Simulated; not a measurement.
A relaxed cell of Al₂In₃N₅ is given with its symmetry left out. The cell was found from a structure generator's guess, not taken from experiment.

Theory: DFT PBE, scalar-relativistic, plane waves, PAW. Cutoff 420 eV, Γ-centred mesh, Gaussian smearing, no spin polarisation.

```xyz
10
Lattice="-1.5746 2.2633 7.9515 1.5746 -2.2633 7.9515 1.5746 2.2633 -7.9515" Properties=species:S:1:pos:R:3 pbc="T T T"
Al    1.5746    0.0000    6.4113
Al    0.0000    2.2633    1.5402
In    1.5746    0.0000    0.0000
In    1.5746    0.0000    3.1803
In    0.0000    2.2633    4.7712
N     0.0000    0.0000    5.0177
N     0.0000    0.0000    7.9515
N     0.0000    0.0000   10.8852
N     0.0000    0.0000   14.3023
N     0.0000    0.0000    1.6006
```

Formation energies are uncorrected and refer to the elements' standard structures at the same level (N₂ as a molecule).

Question: What space group does it have?

Answer: Immm (No. 71), with Al and In ordered on rock salt sites. Conventional cell: a = 3.149 Å, b = 4.527 Å, c = 15.903 Å. Al has 6 N at 2.10–2.26 Å; In on a site of symmetry mmm is surrounded by 6 N at 2.25–2.26 Å; In on a site of symmetry mm2 is surrounded by 4 N at 2.23–2.28 Å and 2 N at 2.42 Å; N on a site of symmetry mm2 has 2 Al at 2.10 Å, 2 In at 2.28 Å and 2 In at 2.42 Å; 2 more sites not described.

Question: What is its formation energy per atom?

Answer: −0.076 eV/atom. It lies below the elements, which doesn't yet make it stable against other compounds or structures.

Question: Is it a metal?

Answer: No, the gap on the 10×10×10 mesh is 0.81 eV.

The last run used a 10×10×10 mesh for its 10-atom cell and Gaussian smearing of 0.02 eV. Kohn–Sham gaps at this level usually fall short of measured ones. Symmetry constrained the relaxation, so the result can be a saddle point.

Wall-clock times with 10 atoms in the input, where recorded: PBE single point (2 runs), 8.9 to 29 s each; PBE cell relaxation (2 runs), 63 to 70 s each. They ran on 4 threads of Arm Neoverse V1. Launch command: `dft run input.yaml --threads 4 --pin off --max-ram 8192MiB --backend cpu --events-out ev --progress --plain --runs-dir out`. Each time covers all that its run computed. The hosts were shared, so the times are rough. The program was a development build.
